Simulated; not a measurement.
Theory: DFT PBE, scalar-relativistic, plane waves, PAW. All cells share a 420 eV cutoff and Γ-centred k meshes spaced at most about 0.3 Å⁻¹ (about 0.25 or finer for metals, 2π included). No spin polarisation.

All energies are static (0 K, no zero-point motion).

Problem. Which of these relaxed structures of MgH2Ir2 is the lowest in energy?
1. Space group P-3m1 (No. 164), trigonal, a = 4.312 Å, c = 3.441 Å. Mg is surrounded by 6 H at 2.62 Å and 6 Ir at 2.66 Å; around H lie 2 Ir at 1.71–1.73 Å, 3 Ir at 2.49 Å and 3 Mg at 2.62 Å; Ir is surrounded by 2 H at 1.71–1.73 Å, 3 H at 2.49 Å and 3 Mg at 2.66 Å.
2. Space group I4/mmm (No. 139), tetragonal, a = 3.799 Å, c = 8.498 Å. Mg is surrounded by 2 H at 2.50 Å and 8 Ir at 2.85 Å; around H lie 4 Ir at 1.94 Å and 1 Mg at 2.50 Å; Ir has 4 H at 1.94 Å, 4 Ir at 2.69 Å and 4 Mg at 2.85 Å.

Solution. 2. The other, cell 1, lies 247 meV/atom higher. Counting H atoms around Ir and Mg (those within 1.25 times the shortest such distance or 1.15 times the sum of covalent radii; the shortest distance is added where it is long for a bond): cell 2 has Mg 2 from 2.5 Å, Ir 4; cell 1 has Mg 6 from 2.6 Å, Ir 2. Both come from invented guesses. Even the lowest of the cells shown lies +0.09 eV/atom against the elements.

These runs have no spin–orbit coupling, which can matter for Ir. With hydrogen, zero-point motion can shift such differences by 10 meV/atom or more. Cells relaxed within their symmetry can be saddle points. Some structure types and database cells were kept out of the candidates from the start, so a known form may be missing.
